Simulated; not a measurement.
All numbers below come from DFT PBE, scalar-relativistic, plane waves, PAW. The final run on the 7-atom cell used 420 eV, a Γ-centred 10×10×10 mesh, 0.10 eV smearing and collinear spin.

Formation energies are uncorrected and refer to the elements' standard structures at the same level.

**Question.** Suggest a trial structure for a cubic metal made of S and V, with a formation energy near −0.37 eV/atom, about 15 Å³ per atom and a net moment near 0.2 μB per atom, in a cell of 7 atoms.

**Answer.** V₃S₄, space group Im-3m (No. 229). V is surrounded by 8 S at 2.57 Å and 4 V at 2.96 Å; around S lie 6 V at 2.57 Å and 6 S at 2.96 Å.

```
V S
1.0
    -2.96319    2.96319    2.96319
     2.96319   -2.96319    2.96319
     2.96319    2.96319   -2.96319
V S
3 4
Direct
  0.00000 0.50000 0.50000
  0.50000 0.00000 0.50000
  0.50000 0.50000 0.00000
  0.50000 0.50000 0.50000
  0.00000 0.00000 0.50000
  0.00000 0.50000 0.00000
  0.50000 0.00000 0.00000
```

- Volume per atom: 14.87 Å³
- Density: 4.48 g/cm³
- Energy over the elements: −0.37 eV/atom
- Gap on the 10×10×10 mesh of the 7-atom cell: 0 eV (a metal)
- Net moment per atom: 0.24 μB
- Moment by site: V 1.3 (×2), -1.1 μB

The cell was found from a structure generator's guess, not taken from experiment. Other answers may fit too; this one was computed.

No Hubbard U is applied to the 3d shell of V. The reference form of S is held partly by dispersion forces, which this level lacks. Another magnetic order may lie lower. A structure relaxed within its symmetry needn't be a true minimum. Site moments count only spheres around the atoms; the net moment includes the space between them.

Wall time of the runs with 7 atoms in the input, where recorded: PBE single point, 22 s; PBE cell relaxation (2 runs), 1.7 to 6.6 min each. They ran on one thread of Arm Neoverse V1. Launch command: `dft run input.yaml --threads 1 --pin off --max-ram 2560MiB --backend cpu --events-out ev --progress --plain --runs-dir out`. Each time covers all that its run computed. The hosts were shared, and the program was a development build.
